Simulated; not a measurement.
# Formation energy of BiPd in the zincblende structure

Level of theory: DFT, r²SCAN, scalar-relativistic, no spin polarisation; plane waves to 500 eV with PAW datasets, 10×10×10 k-mesh, Gaussian smearing of 0.05 eV; PAW files: the program's generated set soft_2.

The start was a prototype's sites filled with these elements. The Crystallography Open Database lists the compound in space groups Cmc21, P63/mmc, so this is a trial structure.

Symmetry: F-43m, No. 216, cubic system. Conventional cell: a = 6.150 Å, b = 6.150 Å, c = 6.150 Å, α = 90.00°, β = 90.00°, γ = 90.00°. Pd (site symmetry -43m) has 4 Bi at 2.66 Å as nearest neighbours. Bi (site symmetry -43m) has 4 Pd at 2.66 Å as nearest neighbours. (Neighbours are counted to 15 % beyond the shortest distance.)

The elements were computed in their standard states with the same datasets, cutoff and functional. Total energies depend on the potentials used, so only differences within one code and one set of settings carry meaning.

Energy of the relaxed cell (2 atoms, smearing extrapolated to zero): -19396.489 eV. Elements, in eV/atom: Pd -6985.740, Bi -12411.057.

What is the formation energy?

[-19396.489 − (1 × -6985.740 + 1 × -12411.057)] / 2 = 0.15 eV/atom, or 15 kJ per mole of atoms.

The value is for 0 K, without zero-point energy. A positive value means that this structure is unstable even against the elements at this level.

With 33 valence electrons in the calculation's cell and no magnetic order, the bands, two electrons each, can't all be full or empty: band theory demands a metal. (Only strong correlation, outside this picture, could make a Mott insulator of it.)

Spin–orbit coupling, which matters for such heavy elements, is left out.

Timing: the r2SCAN single point behind this (2 atoms in its input) took 35 s of wall time on 2 threads of Arm Neoverse V2, with a peak memory of 0.52 GiB. Command: `dft run input.yaml --threads 2 --pin off --max-ram 2662MiB --backend cpu --events-out ev --progress --plain --runs-dir out`. The host was shared with other jobs. The program was a development build.
